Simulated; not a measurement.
# LiBr: settings compared

Run with:

```bash
dft run input.yaml --threads 1 --pin off --max-ram 2560MiB --backend cpu --events-out ev --progress --plain --runs-dir out
```

Input:

```yaml
crystal:
  lattice:
    - [0.0, 2.70099, 2.70099]
    - [2.70099, 0.0, 2.70099]
    - [2.70099, 2.70099, 0.0]
  atoms:
    - { symbol: Li, position: [0.0, 0.0, 0.0] }
    - { symbol: Br, position: [0.5, 0.5, 0.5] }
  symmetry: { tolerance: 0.0003 }
kpoints:
  mp_grid: { grid: [6, 6, 6], shift: [0, 0, 0] }
magnetization:
  spin_polarized: false
scf:
  occupations: { method: gaussian, width: 0.0135 }
hamiltonian:
  pseudopotentials: { kind: paw }
  xc: pbe
basis:
  ecutwfc: 420
output:
  forces: true
  stress: true
  eigenvalues: true
relax:
  max_steps: 40
  cell: {}
```

Origin of the cell: a known structure type with other elements, at an estimated volume, so it need not be a known compound.

Output of this run (shortened):

```
Pseudopotentials: kind: paw
Pseudopotential: Li, paw, valence charge 3, recommended cutoff 420 eV (normal), Li.paw
Pseudopotential: Br, paw, valence charge 7, recommended cutoff 420 eV (normal), Br.paw
Functional definition: PBE
  exchange = pbe_x(kappa = kappa, mu = beta*pi^2/3)
  correlation = pbe_c(beta = beta)
Crystal: 2 atoms, lattice volume = 39.409 Å³
Basis set: ecut = 420 eV, 749 PW (Γ), exchange–correlation on 54×54×54 points (8 copies of the dense FFT grid, shifted against one another)
Bands: 9, of which v1, the nominal top of the filled ones, is band 5 counted from 1 (4 counted from 0)
Symmetry: 48 space group operations
Space group: Fm-3m (ITA 225), of the structure as read, at distance tolerance 1.0e-3 Å
k-points: 16 of 216
[… 4 lines left out …]
Initial density: superposition of atomic densities (neutral atoms: chi_scale 0, normalization atom), corrected by the library's trained network
Functional: x = pbe(κ = 0.804, μ = 0.219515), c = pbe(β = 0.066725)
SCF iter   1: F=—  HF=-2990.946370 eV  Δρ=3.98e-4  dr2=1.01e-4
SCF iter   2: F=—  HF=-2990.946369 eV  Δρ=1.44e-4  dr2=1.00e-5
SCF iter   3: F=—  HF=-2990.946382 eV  Δρ=4.34e-5  dr2=4.34e-7
SCF iter   4: F=—  HF=-2990.946383 eV  Δρ=2.64e-5  dr2=3.93e-7
SCF iter   5: F=-2990.946382 eV  HF=-2990.946382 eV  Δρ=8.21e-6  dr2=3.63e-8
SCF iter   6: F=-2990.946382 eV  HF=-2990.946382 eV  Δρ=1.51e-6  dr2=1.11e-9
relax step   1: F+E_penalty+E_count = -2990.946382 eV  Δ(F+E_penalty+E_count) = +0.000e0 eV  max|allowed force component| = 0.0 eV/Å  Δτ_max = 0.0000 Å  P = +1.766 GPa  Ω = 39.409 Å³  (6 SCF […]
relax step   2: F+E_penalty+E_count = -2990.959026 eV  Δ(F+E_penalty+E_count) = -1.264e-2 eV  max|allowed force component| = 0.0 eV/Å  Δτ_max = 0.0000 Å  P = +0.074 GPa  Ω = 41.739 Å³  energy […]
relax step   3: F+E_penalty+E_count = -2990.959048 eV  Δ(F+E_penalty+E_count) = -2.199e-5 eV  max|allowed force component| = 0.0 eV/Å  Δτ_max = 0.0000 Å  P = +0.007 GPa  Ω = 41.847 Å³  energy […]
relax step   4: F+E_penalty+E_count = -2990.959144 eV  Δ(F+E_penalty+E_count) = -9.641e-5 eV  max|allowed force component| = 0.0 eV/Å  Δτ_max = 0.0000 Å  P = +0.003 GPa  Ω = 41.847 Å³  stress off target by 3.27e-3 GPa […]
SCF 4 converged in 5 iterations: F = -2990.959144 eV  dr2 = 1.34e-11
basis re-selected at this cell: Δ(F+E_penalty+E_count) = -9.641e-5 eV, ΔP = -0.004 GPa vs the last step (what re-selecting the basis moved, of the pressure what is left beyond the Pulay corre […]
SCF converged after 5 iterations
Free energy (F): -2990.959144 eV
Harris-Foulkes:  -2990.959144 eV  (|F-HF|=4.64e-11)
Internal energy: -2990.959144 eV  (E = F + TS)
E sigma→0 (E₀):  -2990.959144 eV
Fermi energy:    4.450984 eV
--- Per-component energies (eV) ---
  E_band       = -102.549119
  E_kinetic    = 155.558943
  E_local      = -313.169976  (includes V_loc(G=0)·N_el)
  E_nonlocal   = 37.097840
  E_hartree    = 80.289432
  E_xc         = -275.913193
  E_vxc        = -118.273557  (∫ρ·V_xc dr)
  E_paw        = -2267.624277  (= ΣΔE_a)
  E_vpaw       = -24.341242  (= ΣTr[D̂ρ^β])
  E_aug_tail   = 0.000022  (compensation charges beyond the density's cutoff)
  E_ewald      = -407.197935
  E_smearing   = -0.000000  (= −TS)
  Σ components = -2990.959144   (vs F -2990.959144, Δ=0.00e0)
--- Forces (eV/Å), atoms counted from 1 ---
  atom   1  Li    -0.000000     0.000000     0.000000
  atom   2  Br     0.000000     0.000000     0.000000
  max |Σ_I F_I| component: 0.0 eV/Å
--- Stress (GPa, compression-positive) ---
        0.003267      -0.000000      -0.000000
       -0.000000       0.003267      -0.000000
       -0.000000      -0.000000       0.003267
  P = ⅓ Tr σ = 0.0033 GPa (0.033 kbar)
--- Relaxed structure (3 steps of the walk, 3 accepted, 1 SCFs on fresh bases) ---
  F+E_penalty+E_count = -2990.959144 eV   max|allowed force component| = 0.0 eV/Å   (the final SCF, on the basis selected at the relaxed cell)
  cell:  # Å, volume = 41.8466 Å³
    - [0.0, 2.755562, 2.755562]
    - [2.755562, 0.0, 2.755562]
    - [2.755562, 2.755562, 0.0]
  atoms:
    - { symbol: Li, position: [0.0, 0.0, 0.0] }
    - { symbol: Br, position: [0.500000, 0.500000, 0.500000] }
```

The same input was run again with these changes:

1. `scf.occupations.width` 0.0135 → 0.001
2. `hamiltonian.pseudopotentials` { kind: paw } → { kind: paw, source: jth }
3. `hamiltonian.dispersion` default → d3bj; `scf.n_extra_bands` default → 4
4. `scf.convergence.dr2_threshold` default → 1.0e-14; `scf.max_iter` default → 80

```tsv
run	end	SCF iterations	volume (Å³/atom)	max force component (eV/Å)	gap on mesh (eV)	moment (μB)	ΔE(σ→0) (meV/atom)
base	converged	18	20.92	0.000	4.91	–	0
1	converged	18	20.92	0.000	4.91	–	0.00
2	converged	19	20.97	0.000	4.90	–	–
3	converged	14	19.47	0.000	5.24	–	–
4	converged	32	20.92	0.000	4.91	–	0.00
```

Energies are compared only where functional, datasets, charge and starting cell are the same.

Caveats of the base run: the relaxation held the start's symmetry, so the end may be a saddle point.

Run 2: the cutoff lies below the datasets' advice.

The base run ran for 1.7 s on 1 thread of Intel(R) Xeon(R) Platinum 8488C (Sapphire Rapids), on a shared host, peak memory 0.34 GiB, from the program's own first density.
